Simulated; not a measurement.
All numbers below come from an electronic-structure code, DFT PBE, scalar-relativistic, plane waves, PAW. Settings: cutoff 420 eV, Γ-centred meshes spaced at most about 0.3 Å⁻¹, and about 0.25 Å⁻¹ or finer for metals (2π included), Gaussian smearing. No spin polarisation.

All energies are static (0 K, no zero-point motion).

Question: Which of these relaxed structures of ScNb₂O₃ is the lowest in energy?
A.

```
CELL_PARAMETERS angstrom
2.40973 -5.26972 0.00000
2.40973 5.26972 0.00000
0.00000 0.00000 3.37227
ATOMIC_POSITIONS crystal
Sc 0.50000 0.50000 0.00000
Nb 0.19974 0.80026 0.00000
Nb 0.80026 0.19974 0.00000
O 0.00000 0.00000 0.00000
O 0.50000 0.00000 0.50000
O 0.00000 0.50000 0.50000
```

B.

```
CELL_PARAMETERS angstrom
2.70118 1.55952 2.97975
-2.70118 1.55952 2.97975
0.00000 -3.11905 2.97975
ATOMIC_POSITIONS crystal
Sc 0.00000 0.00000 0.00000
Nb 0.33197 0.33197 0.33197
Nb 0.66803 0.66803 0.66803
O 0.00000 0.50000 0.00000
O 0.00000 0.00000 0.50000
O 0.50000 0.00000 0.00000
```

C.

```
CELL_PARAMETERS angstrom
3.10624 -2.53949 0.00000
3.10624 2.53949 0.00000
-0.71260 0.00000 10.12676
ATOMIC_POSITIONS crystal
Sc 0.57043 0.02254 0.00742
Sc 0.02254 0.57043 0.50742
Nb 0.88442 0.42096 0.78893
Nb 0.42096 0.88442 0.28893
Nb 0.47932 0.98091 0.67078
Nb 0.98091 0.47932 0.17078
O 0.34506 0.50747 0.70073
O 0.50747 0.34506 0.20073
O 0.73137 0.49867 0.97649
O 0.93821 0.12084 0.60561
O 0.12084 0.93821 0.10561
O 0.49867 0.73137 0.47649
```

Answer: C. The next of these, A, lies 0.50 eV/atom higher. Forms: C Cc; A Cmmm; B R-3m. Counting O atoms around Nb and Sc (those within 1.25 times the shortest such distance or 1.15 times the sum of covalent radii; a slash parts the counts of unlike sites): C has Sc 5, Nb 4/5; A has Sc 2, Nb 5; B has Sc 6, Nb 3. Origin: A and B, invented; C, invented, then shaken at random and relaxed again. Shaken at random and relaxed again, A falls into a cell with space group P6_3/mcm (No. 193), 0.53 eV/atom lower and the lowest form computed, so it is a saddle point or a shallow minimum. Shaken at random and relaxed again, B falls into C, 0.55 eV/atom lower, so it is a saddle point or a shallow minimum.

In Cmmm, R-3m an odd number of electrons in the primitive cell allows no gap without spin; a larger cell or a magnetic state could open one. A magnetic state wasn't ruled out in cells without spin, among them Cc, Cmmm, R-3m. Cells without such a test can be saddle points. Some structure types and database cells were kept out of the candidates from the start, so a known form may be missing.
